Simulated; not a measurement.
# Sn started on an In site and a P vacancy, 6.41 Å apart on the ideal sites in zincblende InP, 63 atoms, charge 0

These are results of DFT, PBEsol, PAW, plane waves, not measurements.

Command:

```sh
dft run in.yaml --threads 8 --pin off --max-ram 118750MiB --runs-dir r --events-out ev --progress --plain --backend cuda --devices 0, --max-vram 170GiB
```

The input less its lattice and atoms:

```yaml
crystal:
  symmetry: { detect: false }
kpoints:
  mp_grid: { grid: [1, 1, 1], shift: [0.25, 0.25, 0.25] }
hamiltonian:
  xc: pbesol
scf:
  occupations: { method: fermi_dirac, width: 0.01 }
relax:
  f_tol: 0.03
  max_steps: 80
  escape_saddle: false
  adjacent_minimum: "off"
output:
  forces: true
  eigenvalues: true
  populations: true
```

Start:

```
In Sn P
1.0
    11.75602    0.00000    0.00000
     0.00000   11.75602    0.00000
     0.00000    0.00000   11.75602
In Sn P
31 1 31
Direct
  0.99795 0.00120 0.00231
  0.99880 0.99985 0.50228
  0.99986 0.49881 0.99835
  0.00019 0.49981 0.49756
  0.49993 0.99784 0.00418
  0.50041 0.00019 0.49994
  0.50113 0.49875 0.99969
  0.24859 0.24808 0.00276
  0.25103 0.25108 0.49882
  0.25053 0.75262 0.00059
  0.25266 0.74720 0.49759
  0.74803 0.25282 0.99947
  0.74904 0.24915 0.50028
  0.75119 0.75394 0.99885
  0.74795 0.74848 0.49897
  0.24888 0.99706 0.24816
  0.24886 0.00058 0.75197
  0.24965 0.49858 0.24924
  0.24926 0.49812 0.74989
  0.74808 0.99748 0.25000
  0.74831 0.99985 0.74772
  0.74919 0.50032 0.24903
  0.74965 0.49861 0.75059
  0.00128 0.24928 0.25266
  0.00235 0.24691 0.75001
  0.99738 0.75022 0.24879
  0.99890 0.74855 0.75277
  0.50438 0.25048 0.25409
  0.50032 0.24879 0.74816
  0.49732 0.75121 0.25023
  0.50009 0.75055 0.74857
  0.50053 0.49908 0.50133
  0.12574 0.12371 0.12402
  0.12546 0.62395 0.12734
  0.12295 0.62282 0.62310
  0.62750 0.12673 0.12275
  0.62348 0.12457 0.62687
  0.62610 0.62722 0.12427
  0.62470 0.62020 0.62489
  0.37501 0.37453 0.12253
  0.37317 0.37573 0.62410
  0.37560 0.87661 0.12600
  0.37315 0.87802 0.62559
  0.87443 0.37556 0.12648
  0.87539 0.37574 0.62886
  0.87736 0.87429 0.12796
  0.87415 0.87717 0.62420
  0.37459 0.12459 0.37294
  0.37441 0.12454 0.87488
  0.37261 0.62375 0.37609
  0.37691 0.62423 0.87420
  0.87202 0.12705 0.37530
  0.87504 0.12528 0.87762
  0.87657 0.62846 0.37613
  0.87670 0.62434 0.87425
  0.12792 0.37416 0.37310
  0.12610 0.37332 0.87293
  0.12692 0.87216 0.37554
  0.12471 0.87253 0.87441
  0.62842 0.37192 0.37492
  0.62511 0.37862 0.87331
  0.62188 0.87129 0.37834
  0.62535 0.87544 0.87476
```

Steps:

```csv
step,energy less the first (eV),largest force component (eV/Å)
start,0.000,0.744
1,-0.781,0.392
2,-1.025,0.232
3,-1.086,0.102
4,-1.096,0.052
5,-1.101,0.037
6,-1.103,0.038
7,-1.109,0.048
8,-1.118,0.090
9,-1.135,0.110
10,-1.147,0.211
11,-1.170,0.117
12,-1.199,0.051
13,-1.203,0.044
14,-1.204,0.007
```

A structure on the way, about -1.02 eV from the start:

```
In Sn P
1.0
    11.75602    0.00000    0.00000
     0.00000   11.75602    0.00000
     0.00000    0.00000   11.75602
In Sn P
31 1 31
Direct
  0.99936 0.00008 0.00048
  0.01806 0.01861 0.52216
  0.00116 0.49768 0.99893
  0.00040 0.49906 0.49917
  0.49896 0.00058 0.99982
  0.49921 0.00054 0.49974
  0.50031 0.50043 0.99979
  0.24946 0.24895 0.99941
  0.23833 0.23776 0.51430
  0.25003 0.75118 0.99860
  0.24783 0.75077 0.49945
  0.75136 0.25088 0.99858
  0.75225 0.24751 0.50036
  0.75101 0.75123 0.99937
  0.75259 0.75273 0.50040
  0.24739 0.99706 0.25139
  0.24041 0.01131 0.74148
  0.24926 0.49625 0.24995
  0.24851 0.49943 0.75003
  0.75060 0.00144 0.25193
  0.75111 0.99796 0.74851
  0.75164 0.50239 0.24907
  0.75259 0.49737 0.75056
  0.99746 0.24752 0.25173
  0.01357 0.23788 0.73869
  0.00255 0.75135 0.25131
  0.99735 0.75093 0.74803
  0.49802 0.24910 0.25121
  0.49916 0.24877 0.75010
  0.50092 0.75071 0.24962
  0.49766 0.75213 0.75019
  0.49984 0.49847 0.50276
  0.12451 0.12459 0.12571
  0.12544 0.62370 0.12390
  0.12424 0.62457 0.62486
  0.62464 0.12535 0.12434
  0.62466 0.12454 0.62491
  0.62508 0.62559 0.12410
  0.62622 0.62576 0.62399
  0.37530 0.37381 0.12442
  0.37077 0.37069 0.62369
  0.37432 0.87471 0.12497
  0.37024 0.87857 0.62444
  0.87519 0.37450 0.12513
  0.87962 0.37024 0.62496
  0.87478 0.87494 0.12608
  0.87654 0.87658 0.62227
  0.36966 0.12465 0.37825
  0.37232 0.12417 0.87248
  0.37551 0.62325 0.37529
  0.37418 0.62451 0.87396
  0.87678 0.12156 0.37807
  0.87817 0.12472 0.87048
  0.87566 0.62536 0.37499
  0.87524 0.62388 0.87511
  0.12517 0.36943 0.37858
  0.12461 0.37086 0.87151
  0.12211 0.87690 0.37863
  0.12365 0.87818 0.87107
  0.62547 0.37555 0.37546
  0.62422 0.37443 0.87380
  0.62450 0.87508 0.37537
  0.62405 0.87527 0.87462
```

End:

```xyz
63
Lattice="11.7560 0.0000 0.0000 0.0000 11.7560 0.0000 0.0000 0.0000 11.7560" Properties=species:S:1:pos:R:3 pbc="T T T"
In    0.0401   11.7504   11.7166
In   11.6968    0.3377    6.2232
In    0.0478    5.8027   11.6937
In    0.0458    5.8288    5.8684
In    5.8523   11.7520    0.0438
In    5.9182   11.7308    5.8406
In    5.8578    5.8821    0.0050
In    2.8785    2.9425   11.6842
In    2.9356    2.6074    6.2661
In    2.9132    8.8675   11.7056
In    2.8805    8.8836    5.9012
In    8.8674    2.9384    0.0029
In    8.7738    2.9536    5.8491
In    8.8481    8.8046    0.0054
In    8.8646    8.8134    5.8503
In    2.8853   11.7514    2.9979
In    2.9914    0.3539    8.5609
In    2.9039    5.7907    2.9958
In    2.8826    5.8223    8.8247
In    8.8476    0.0028    2.9149
In    8.7696   11.7025    8.8455
In    8.8522    5.9058    2.9179
In    8.8881    5.8553    8.8316
In    0.0325    2.9319    2.9997
In   11.7488    2.5318    8.4231
In    0.0490    8.8818    2.9993
In    0.0346    8.8765    8.8156
In    5.8017    2.9341    2.9267
In    5.9478    2.9646    8.8469
In    5.8831    8.8183    2.9279
In    5.8192    8.8175    8.8359
Sn    5.8609    5.9111    5.8991
P     1.4672    1.4702    1.4698
P     1.4749    7.3368    1.4754
P     1.4626    7.3435    7.3492
P     7.3447    1.4820    1.4771
P     7.3478    1.4575    7.3446
P     7.3459    7.3424    1.4590
P     7.3638    7.3541    7.3471
P     4.3526    4.3967    1.4339
P     4.4362    4.4027    7.3499
P     4.3565   10.2801    1.5045
P     4.4050   10.3275    7.3310
P    10.3310    4.3968    1.4877
P    10.2969    4.3668    7.3069
P    10.3278   10.2826    1.4523
P    10.2496   10.2750    7.3620
P     4.3853    1.4515    4.4509
P     4.4546    1.5022   10.2975
P     4.3717    7.3611    4.4217
P     4.3563    7.3162   10.2777
P    10.2467    1.4829    4.4037
P    10.2855    1.4268   10.2528
P    10.3370    7.3265    4.4048
P    10.3408    7.3583   10.2805
P     1.5651    4.2318    4.5860
P     1.3458    4.2115   10.0807
P     1.3644   10.4510    4.5793
P     1.5639   10.4509   10.1292
P     7.2906    4.4527    4.3800
P     7.3921    4.4365   10.3160
P     7.3828   10.2626    4.3760
P     7.3021   10.2472   10.3270
```

The run converged.

Time: 14 s of wall time on one NVIDIA GB200 with 8 processor threads, on a host shared with other runs; peak host memory 2 GiB.

Q: How much energy did the relaxation gain, and which atom moved most?

A: 1.20 eV in 14 steps, from a start with small random displacements; atom 25 (In) moved 0.54 Å, the median atom 0.07 Å (drift of the whole cell removed).

The one k point has no symmetry partners, which can distort the end along one axis.
